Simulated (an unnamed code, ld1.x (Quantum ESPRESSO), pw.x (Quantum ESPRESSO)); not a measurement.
**Equation-of-state test of one ultrasoft potential (lithium (Li))**

```json
{
 "Element": "lithium (Li)",
 "Generator": "ld1.x (Quantum ESPRESSO) 7.5",
 "Type": "ultrasoft",
 "Functional": "PBE",
 "Relativity": "scalar-relativistic",
 "Frozen core": "none",
 "Valence charge": "3",
 "Reference configuration": "1s2 2s0.5 2p0 (charge +0.5)",
 "Partial waves": "1s (bound): rcut 0.95, rcutus 1.30 bohr; 2s (bound): rcut 0.95, rcutus 1.30 bohr; 2p (bound, empty): rcut 3.60, rcutus 4.45 bohr; 2p channel at 3.2 Ry: rcut 3.60, rcutus 4.45 bohr",
 "Local potential": "all-electron potential smoothed inside 4.25 bohr (lloc = -2)",
 "Core correction": "none",
 "Augmentation charge": "PSQ, inside the norm-conserving radii"
}
```

Atomic tests: cutoffs needed: 40 Ry and 55 Ry (the cutoffs (Ry, on a coarse ladder) from which the occupation-weighted sum of valence levels, in a spherical-Bessel basis at the reference potential, stays within 10 and 1 mRy of its value at 400 Ry); ghost test: no extra level below or beside the all-electron valence levels (s, p, d, f tested) (spherical-Bessel basis up to 400 Ry, 20 bohr box); configuration tests: 4 of 4 tests not solved or not reliable.

Crystal test: fcc Li in pw.x 7.5, no spin, 13³ k-points, Fermi–Dirac smearing 0.01 Ry, cutoffs 70/560 Ry. The lattice is a test structure that the element need not adopt, and mesh and smearing are coarse.

pw.x input:

```
&control
  calculation='scf', prefix='x', pseudo_dir='./', outdir='./tmp', tstress=.true., disk_io='none'
/
&system
  ibrav=0, nat=1, ntyp=1, ecutwfc=70, ecutrho=560, nbnd=8,
  occupations='smearing', smearing='fd', degauss=0.01
/
&electrons
  conv_thr=1e-09, mixing_beta=0.4, electron_maxstep=70
/
ATOMIC_SPECIES
Li 1.0 Li.UPF
CELL_PARAMETERS angstrom
  0.00000000 2.16685863 2.16685863
  2.16685863 0.00000000 2.16685863
  2.16685863 2.16685863 0.00000000
ATOMIC_POSITIONS crystal
Li 0.0000 0.0000 0.0000
K_POINTS automatic
13 13 13 0 0 0
```

```bash
pw.x < Li.scf.in > Li.scf.out
```

Question: How does the run end?

Answer: Failed: no self-consistency to 1e-9 Ry within 70 iterations. The largest radius (4.45 bohr) exceeds half the bond length (2.90 bohr), so the spheres overlap, which is one possible source of error among others. Atomic configuration tests: 4 of 4 tests not solved or not reliable. The log shows:

```
     charge density cutoff     =     560.0000  Ry
     scf convergence threshold =      1.0E-09
     Exchange-correlation= PBE
     number of k points=    84  Fermi-Dirac smearing, width (Ry)=  0.0100
     iteration #  1     ecut=    70.00 Ry     beta= 0.40
     negative rho (up, down):  1.908E+01 0.000E+00
     total energy              =     933.92304348 Ry
     estimated scf accuracy    <    1504.05733469 Ry
     iteration #  2     ecut=    70.00 Ry     beta= 0.40
     negative rho (up, down):  1.286E+01 0.000E+00
     total energy              =    -137.90660357 Ry
     estimated scf accuracy    <     261.05384318 Ry
     iteration #  3     ecut=    70.00 Ry     beta= 0.40
     negative rho (up, down):  8.678E+00 0.000E+00
     total energy              =     -76.62799702 Ry
     estimated scf accuracy    <     130.05294225 Ry
     iteration #  4     ecut=    70.00 Ry     beta= 0.40
     negative rho (up, down):  9.493E+00 0.000E+00
     total energy              =     -87.31404340 Ry
     estimated scf accuracy    <      66.35928482 Ry
     [... 62 iterations left out ...]
     iteration # 67     ecut=    70.00 Ry     beta= 0.40
     negative rho (up, down):  2.010E-01 0.000E+00
     total energy              =     -15.00737499 Ry
     estimated scf accuracy    <       0.42351666 Ry
     iteration # 68     ecut=    70.00 Ry     beta= 0.40
     negative rho (up, down):  1.513E-01 0.000E+00
     total energy              =     -14.93069171 Ry
     estimated scf accuracy    <       0.57141424 Ry
     iteration # 69     ecut=    70.00 Ry     beta= 0.40
     negative rho (up, down):  1.364E-01 0.000E+00
     total energy              =     -14.90212114 Ry
     estimated scf accuracy    <       0.47781896 Ry
     iteration # 70     ecut=    70.00 Ry     beta= 0.40
     total energy              =     -14.58206194 Ry
     estimated scf accuracy    <       0.43986112 Ry
     convergence NOT achieved after  70 iterations: stopping
     Message from routine punch:
     Nothing written, as per user request (disk_io='none')
```
